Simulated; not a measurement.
Antifluorite Cu₂Te, relaxed with r2SCAN. The symmetry is Fm-3m (No. 225, cubic); conventional cell a = 6.119 Å, 19.09 Å³ an atom. Te has 8 Cu at 2.65 Å; Cu has 4 Te at 2.65 Å.

3 runs of a PAW code on this cell differ in the functional (and in the settings that go with it). Levels are in eV from each run's valence top; v1 is the last filled band, c1 the first empty one.

Run A, mean stress +2.0 GPa (compression positive):
```tsv
point	v2	v1	c1	c2
Γ	0.00	0.00	0.89	3.11
X	-3.35	-3.20	1.08	1.86
U	-3.16	-2.55	1.70	4.29
L	-1.09	-1.09	0.98	4.13
```

Run B, mean stress -0.1 GPa (compression positive):
```tsv
point	v2	v1	c1	c2
Γ	0.00	0.00	0.27	2.43
X	-2.62	-2.42	0.36	1.38
U	-2.39	-2.07	1.03	3.57
L	-0.90	-0.90	0.29	3.45
```

Run C, mean stress -5.4 GPa (compression positive):
```tsv
point	v2	v1	c1	c2
Γ	0.00	0.00	0.00	2.18
X	-2.65	-2.45	0.07	1.12
U	-2.42	-2.07	0.73	3.26
L	-0.89	-0.89	-0.15	3.20
```

Q: Match the runs to LDA, r2SCAN, HSE06.

A: A is HSE06, B is r2SCAN, C is LDA. In order of the gap: LDA none (overlap 0.15), r2SCAN 0.27, HSE06 0.89 eV. The stress vanishes for r2SCAN, which relaxed the cell.

No spin polarisation. The prototype was imposed, so other structures may be more stable.

No spin-orbit coupling is included; it can move band edges with weight on the heavy atoms by tenths of an eV.

The program warns that its thresholds are loose for a hybrid's stress.

Where bands overlap, v1 and c1 are numbered by the electron count and aren't everywhere filled or empty.

Where bands overlap the cell is a metal at that level, and these k meshes limit energies, forces and stress. Overlaps of a few tenths of an eV in semilocal functionals can be an artefact that a hybrid or GW lifts.

The meshes of the hybrids are coarse, so their gaps aren't converged to the digits shown.

Time and hardware: 6 timed runs behind this (inputs of 3 atoms) took 1.6 to 92 s of wall time each (median 4.2 s), on 2 threads (processor not recorded). Of these: LDA single point, 1.6 s; r2SCAN single point, 4.4 s; r2SCAN relaxation, 7.7 s; HSE06 single point, 92 s. The times give a sense of scale, and aren't a controlled comparison. The program was a development build.
